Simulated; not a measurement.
Two free-standing sheets computed with an electronic-structure code: HgF2 (2H monolayer, relaxed with r2SCAN, a = 3.373 Å); Sc2CCl2 (MXene monolayer, relaxed with r2SCAN, a = 3.438 Å). Levels count from the vacuum; they are Kohn-Sham or hybrid levels of free sheets, without interface dipoles, strain from stacking or quasiparticle shifts. All cells are spin-unpolarised, without nuclear motion, and some may be hypothetical.

```csv
level,HgF2 valence top (eV),HgF2 conduction bottom (eV),Sc2CCl2 valence top (eV),Sc2CCl2 conduction bottom (eV)
PBE,-9.20,-7.77,-5.94,-5.06
r2SCAN,-9.69,-7.87,-6.16,-4.98
HSE06,-10.72,-7.61,-6.42,-4.71
PBE0,-11.13,-7.26,-6.78,-4.37
```

Work out the band offsets of the pair with HSE06.
Valence offset: -6.42 − (-10.72) = 4.30 eV, with Sc2CCl2 on top. Conduction offset: |-7.61 − (-4.71)| = 2.90 eV, with HgF2 lower.

Which type of alignment is that, and where do carriers collect?
Type III: the conduction bottom of HgF2 lies 1.19 eV below the valence top of Sc2CCl2, so charge would flow and shift the levels. All levels in the table give this type.

What is the lattice mismatch?
(3.438 − 3.373)/3.373 = +1.9 %, so a stack forms a moiré pattern or strains both layers.

Do the edges of HgF2 straddle the water redox levels at pH 0, −4.44 and −5.67 eV?
The conduction bottom, -7.61 eV, lies 3.17 eV below H⁺/H₂, and the valence top, -10.72 eV, 5.05 eV below O₂/H₂O: no.

Timing: 12 timed runs behind this (inputs of 3 to 5 atoms) took 6.1 s to 2.4 min of wall time each (median 17 s), on 2 to 4 threads of AMD EPYC 7R13 (Zen 3) or Arm Neoverse V1, plus one NVIDIA H100 GPU for 4 of the runs. The hosts were shared, and the program was a development build.
